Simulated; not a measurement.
**NaScSe2 (NaFeO2 type): a single-point run**

The task is a single-point run on NaScSe2 (NaFeO2 type). The structure is shown as the input types it.

Computed with an electronic-structure code (DFT PBE, scalar-relativistic, plane waves, PAW, unless a step's input says otherwise).

3 further runs of the same task are left out: 3 that didn't finish.

## (1) The system as given

Symmetry: R-3m, No. 166, trigonal system. The conventional cell has a = 3.941 Å, b = 3.941 Å, c = 20.885 Å, α = 90.00°, β = 90.00°, γ = 120.00°. Around Na (site symmetry -3m) lie 6 Se at 3.01 Å. Sc (site symmetry -3m) has 6 Se at 2.73 Å as nearest neighbours. Se (site symmetry 3m) is surrounded by 3 Sc at 2.73 Å and 3 Na at 3.01 Å.

Coordinates:

```cif
data_structure
_symmetry_space_group_name_H-M 'R-3m:H'
_symmetry_Int_Tables_number 166
_cell_length_a 3.9407
_cell_length_b 3.9407
_cell_length_c 20.8851
_cell_angle_alpha 90.000
_cell_angle_beta 90.000
_cell_angle_gamma 120.000
_cell_volume 280.87
loop_
_atom_site_label
_atom_site_type_symbol
_atom_site_symmetry_multiplicity
_atom_site_Wyckoff_symbol
_atom_site_fract_x
_atom_site_fract_y
_atom_site_fract_z
_atom_site_occupancy
Na1 Na 3 b 0.66667 0.33333 0.83333 1
Sc1 Sc 3 a 0.00000 0.00000 0.00000 1
Se1 Se 6 c 0.33333 0.66667 0.92736 1
```

## (2) Input and run

Contents of input.yaml:

```yaml
crystal:
  lattice:
    - [1.970342553105, 1.137577803414, 6.961711748103]
    - [-1.970342553105, 1.137577803414, 6.961711748103]
    - [0.0, -2.275155606878, 6.961711748095]
  atoms:
    - { symbol: Na, position: [0.5, 0.5, 0.5] }
    - { symbol: Sc, position: [0.0, 0.0, 0.0] }
    - { symbol: Se, position: [0.2606927287, 0.2606927287, 0.2606927287] }
    - { symbol: Se, position: [0.7393072713, 0.7393072713, 0.7393072713] }
basis:
  ecutwfc: 420
  ecutrho_ratio: 4
kpoints:
  mp_grid: { grid: [10, 10, 10] }
hamiltonian:
  xc: pbe
scf:
  occupations: { method: gaussian, width: 0.05 }
  convergence: { dr2_threshold: 1.0e-20 }
  max_iter: 50
output:
  forces: true
  stress: true
```

Started as:

```bash
dft run input.yaml --threads 2 --pin off --max-ram 2662MiB --backend cpu --events-out ev --progress --plain --runs-dir out
```

**Question.** How will this run end, and is anything wrong with its input?

The run converged and reported no error. Convergence says nothing about whether the input makes sense.

The suspect setting: scf.convergence.dr2_threshold is 1.0e-20. The risk: threshold needlessly tight. Once met, so tight a threshold does no harm; it costs cycles.

To check: delete scf.convergence.dr2_threshold (the default then holds).

Timing: of two timed runs behind this (inputs of 4 atoms), the shorter needed 14 s of wall time and the longer 52 s, on 2 threads of Arm Neoverse V2. For example: PBE single point, 52 s. The hosts were shared, so the times are rough. The program was a development build.
